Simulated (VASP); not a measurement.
# NaCl in VASP: relaxation of the atoms with PBE+D3(BJ)

Aim: the relaxation of the atoms of NaCl with PBE+D3(BJ).

Everything below comes from runs of VASP 6.6.1. Logs are shortened: lines on timing, memory, paths and dates and some standing lists are left out, and cuts for length are marked.

## Step 1: The structure

The cell holds a slab with vacuum, 12 atoms: a = 3.946 Å, b = 3.946 Å, c = 27.950 Å, α = 90.00°, β = 90.00°, γ = 90.00°.

The cell was built by a generator and needn't be a form met in nature.

## Step 2: Relaxation of the atoms, PBE+D3(BJ)

The input, INCAR:

```
SYSTEM = NaCl
PREC     = Accurate       ! precision mode
ENCUT    = 520            ! plane-wave cutoff, eV
EDIFF    = 1E-7           ! SCF threshold, eV
ISMEAR   = 0              ! smearing method
SIGMA    = 0.03           ! smearing width, eV
LREAL    = .False.        ! projectors in reciprocal space
LASPH    = .True.         ! aspherical terms in the spheres
NELM     = 120            ! most SCF steps
ALGO     = Normal         ! electronic algorithm
ISIF     = 2              ! what is computed and relaxed
LWAVE    = .False.        ! write WAVECAR
LCHARG   = .False.        ! write CHGCAR
LDIPOL   = .True.       
IDIPOL   = 3            
DIPOL    = 0.5 0.5 0.500
GGA      = PE             ! functional
IVDW     = 12             ! dispersion correction
IBRION   = 2              ! ionic algorithm
NSW      = 90             ! ionic steps
EDIFFG   = -0.01          ! ionic threshold
KPAR     = 4
```

The input, KPOINTS:

```
regular mesh
0
Gamma
  7 7 1
  0 0 0
```

The input, POSCAR:

```
NaCl
1.0
    3.9456134400      0.0000000000      0.0000000000
    0.0000000000      3.9456134400      0.0000000000
    0.0000000000      0.0000000000     27.9498500000
Na Cl
6 6
Direct
    0.0000000000      0.0000000000      0.2504485700
    0.5000000000      0.5000000000      0.3502691400
    1.0000000000      1.0000000000      0.4500897100
    0.5000000000      0.5000000000      0.5499102900
    1.0000000000      1.0000000000      0.6497308600
    0.5000000000      0.5000000000      0.7495514300
    0.5000000000      0.5000000000      0.2504485700
    0.0000000000      0.0000000000      0.3502691400
    0.5000000000      0.5000000000      0.4500897100
    0.0000000000      1.0000000000      0.5499102900
    0.5000000000      0.5000000000      0.6497308600
    0.0000000000      0.0000000000      0.7495514300
```

Potentials or basis: VASP PAW PBE potentials, release 64 (Na_pv, Cl).

Launch:

```
$ cat potpaw_PBE.64/Na_pv/POTCAR potpaw_PBE.64/Cl/POTCAR > POTCAR
$ mpirun -np 4 vasp_std > vasp.out
```

OUTCAR:

```text
SYSTEM = NaCl
   PREC = Accurate
   ENCUT = 520
   EDIFF = 1E-7
   ISMEAR = 0
   LREAL = .False.
   LASPH = .True.
   NELM = 120
   ISIF = 2
   GGA = PE
   IVDW = 12
   IBRION = 2
   NSW = 90
   EDIFFG = -0.01
 IVDW          = 12

 ion  position               nearest neighbor table
   1  0.000  0.000  0.250-
   2  0.500  0.500  0.350-
   3  0.000  0.000  0.450-
   4  0.500  0.500  0.550-
   5  0.000  0.000  0.650-
   6  0.500  0.500  0.750-
   7  0.500  0.500  0.250-
   8  0.000  0.000  0.350-
   9  0.500  0.500  0.450-
  10  0.000  0.000  0.550-
  11  0.500  0.500  0.650-
  12  0.000  0.000  0.750-

  LATTYP: Found a simple tetragonal cell.
 ALAT       =     3.9456134400
 C/A-ratio  =     7.0837780804

  Lattice vectors:

 A1 = (   3.9456134400,   0.0000000000,   0.0000000000)
 A2 = (   0.0000000000,   3.9456134400,   0.0000000000)
 A3 = (   0.0000000000,   0.0000000000,  27.9498500000)

Analysis of symmetry for initial positions (statically):
=====================================================================
 Subroutine PRICEL returns:
 Original cell was already a primitive cell.

 Routine SETGRP: Setting up the symmetry group for a
 simple tetragonal supercell.

 Subroutine GETGRP returns: Found 16 space group operations
 (whereof  8 operations were pure point group operations)
 out of a pool of 16 trial point group operations.

The static configuration has the point symmetry C_4v.
 The point group associated with its full space group is D_4h.

Analysis of symmetry for dynamics (positions and initial velocities):
=====================================================================
 Subroutine PRICEL returns:
 Original cell was already a primitive cell.

 Routine SETGRP: Setting up the symmetry group for a
 simple tetragonal supercell.

 Subroutine GETGRP returns: Found 16 space group operations
 (whereof  8 operations were pure point group operations)
 out of a pool of 16 trial point group operations.

The dynamic configuration has the point symmetry C_4v.
 The point group associated with its full space group is D_4h.

 Subroutine INISYM returns: Found 16 space group operations
 (whereof  8 operations are pure point group operations),
 and found     1 'primitive' translations

[... 109 lines left out ...]
   PSTRESS=    0.0 pullay stress
   NELECT =      84.0000    total number of electrons
   NUPDOWN=      -1.0000    fix difference up-down
   EMIN   =  10.00;   EMAX   =-10.00  energy-range for DOS
   EFERMI =   0.00;   METHOD = LEGACY
   ISMEAR =     0;   SIGMA  =   0.03  broadening in eV -4-tet -1-fermi 0-gaus
   EFERMI_NEDOS =   21; number of points for ismear=-14 and -15
   IALGO  =     38    algorithm
   IMIX   =      4    mixing-type and parameters
     AMIX     =   0.40;   BMIX     =  1.00
     AMIX_MAG =   1.60;   BMIX_MAG =  1.00
  volume/ion in A,a.u.               =      36.26       244.69
  Fermi-wavevector in a.u.,A,eV,Ry     =   0.946161  1.787985 12.180218  0.895221
  Thomas-Fermi vector in A             =   2.074132
   LORBIT       =      0    0 simple, 1 ext, 2 COOP (PROOUT), +10 PAW based schemes
   GGA     = PE    functional components
   LHFCALC =     F    Hartree Fock is set to
   AEXX    =    0.0000 exact exchange contribution
   IVDW    =    12    specifies the selected vdW correction
   LEPSILON=     F    determine dielectric tensor
   LRPA    =     F    only Hartree local field effects (RPA)
 conjugate gradient relaxation of ions
 non-spin polarized calculation
 Gauss-broadening in eV      SIGMA  =   0.03
  energy-cutoff  :      520.00
  volume of cell :      435.12
 maximum number of plane-waves:     11823
 NGX is ok and might be reduce to    30
   NGX = 15   NGY = 15   NGZ =103

--------------------------------------- Ionic step        1  -------------------------------------------

 number of electron      83.9999981 magnetization

 Free energy of the ion-electron system (eV)
  ---------------------------------------------------
  ext. energy  EPLUGINS =         0.00000000
  ---------------------------------------------------
  free energy    TOTEN  =       -40.31470962 eV

  energy without entropy =      -40.31470962  energy(sigma->0) =      -40.31470962

------------------------ aborting loop because EDIFF is reached ----------------------------------------

 Edisp (eV)   -2.31387

 E8    (eV) :    -0.9846
[... 285 lines left out ...]
  FREE ENERGIE OF THE ION-ELECTRON SYSTEM (eV)
  ---------------------------------------------------
  free  energy   TOTEN  =       -42.6460084188 eV

  energy  without entropy=      -42.6460084188  energy(sigma->0) =      -42.64600842

 dipolmoment           0.000000      0.000000      0.000000 electrons x Angstroem

--------------------------------------- Ionic step        7  -------------------------------------------

 number of electron      83.9999980 magnetization

------------------------ aborting loop because EDIFF is reached ----------------------------------------
[... 95 lines left out ...]
--------------------------------------- Ionic step        9  -------------------------------------------

 number of electron      83.9999990 magnetization

 dipolmoment           0.000000      0.000000     -0.000000 electrons x Angstroem

 Free energy of the ion-electron system (eV)
  ---------------------------------------------------
  ext. energy  EPLUGINS =         0.00000000
  ---------------------------------------------------
  free energy    TOTEN  =       -40.33594499 eV

  energy without entropy =      -40.33594499  energy(sigma->0) =      -40.33594499

 E-fermi :  -2.8641     XC(G=0):  -5.3329

 val. band max:       -3.0266806469   @ k =   0.0000   0.0000   0.0000
 cond. band min:       2.1239053830   @ k =   0.0000   0.0000   0.0000
 fundamental gap:      5.1505860299
 Fermi energy:        -2.8640735141

 k-point     1 :       0.0000    0.0000    0.0000
  band No.  band energies     occupation
      1     -24.0258      2.00000
      2     -24.0258      2.00000
      3     -23.9792      2.00000
      4     -23.9792      2.00000
      5     -23.9792      2.00000
      6     -23.9792      2.00000
[... 519 lines left out ...]
     49       5.4853      0.00000
     50       5.5258      0.00000

------------------------ aborting loop because EDIFF is reached ----------------------------------------

 vacuum level on the upper side and lower side of the slab       (xc-potential included)        -0.006        -0.006

 Edisp (eV)   -2.31113

 E8    (eV) :    -0.9836

  FORCE on cell =-STRESS in cart. coord.  units (eV):
  Direction    XX          YY          ZZ          XY          YZ          ZX
  --------------------------------------------------------------------------------------
  -------------------------------------------------------------------------------------
  Total      -0.78057    -0.78057    -0.02713     0.00000     0.00000     0.00000
  in kB      -2.87418    -2.87418    -0.09990     0.00000     0.00000     0.00000
  external pressure =       -1.95 kB  Pullay stress =        0.00 kB
[... 27 lines left out ...]
  FREE ENERGIE OF THE ION-ELECTRON SYSTEM (eV)
  ---------------------------------------------------
  free  energy   TOTEN  =       -42.6470747414 eV

  energy  without entropy=      -42.6470747414  energy(sigma->0) =      -42.64707474

 reached required accuracy - stopping structural energy minimisation

 vacuum level on the upper side and lower side of the slab         3.706         3.706
```

Run time: 9.7 min. Hardware: 4 MPI ranks of Intel Xeon 6975P-C (Granite Rapids), shared host; peak memory 0.58 GiB.

Results:

| Property | Result |
| --- | --- |
| Free energy | -42.6471 eV |
| Energy gained by relaxing | 1.5 meV/atom |
| Ionic steps | 9 |
| Band gap on the k mesh | 5.15 eV, direct |
| Dispersion energy per atom | -0.193 eV |

Forces on the atoms (eV/Å):
```
Na   0.000  0.000 -0.002
Na   0.000  0.000 -0.002
Na   0.000  0.000 -0.002
Na   0.000  0.000  0.002
Na   0.000  0.000  0.002
Na   0.000  0.000  0.002
Cl   0.000  0.000 -0.002
Cl   0.000  0.000 -0.002
Cl   0.000  0.000 -0.001
Cl   0.000  0.000  0.001
Cl   0.000  0.000  0.002
Cl   0.000  0.000  0.002
```

Step by step:
```tsv
step	energy change (eV)	largest force (eV/Å)	pressure (GPa)
1	0.0000	0.1783	-0.17
2	-0.0050	0.1486	-0.17
3	-0.0144	0.0622	-0.18
4	-0.0095	0.1086	-0.20
5	-0.0163	0.0636	-0.19
6	-0.0174	0.0428	-0.19
7	-0.0181	0.0216	-0.19
8	-0.0183	0.0139	-0.19
9	-0.0185	0.0021	-0.19
```

Final structure:
```
CELL_PARAMETERS angstrom
3.94561 0.00000 0.00000
0.00000 3.94561 0.00000
0.00000 0.00000 27.94985
ATOMIC_POSITIONS crystal
Na 0.00000 0.00000 0.25231
Na 0.50000 0.50000 0.34956
Na 0.00000 0.00000 0.45044
Na 0.50000 0.50000 0.54956
Na 0.00000 0.00000 0.65044
Na 0.50000 0.50000 0.74769
Cl 0.50000 0.50000 0.24831
Cl 0.00000 0.00000 0.35078
Cl 0.50000 0.50000 0.44992
Cl 0.00000 0.00000 0.55008
Cl 0.50000 0.50000 0.64922
Cl 0.00000 0.00000 0.75169
```

Levels at points of the mesh, in eV from the valence-band top:
```
           k point  band 40  band 41  band 42  band 43  band 44  band 45
(0.00, 0.00, 0.00)    -0.05     0.00     0.00     5.15     5.31     5.90
```
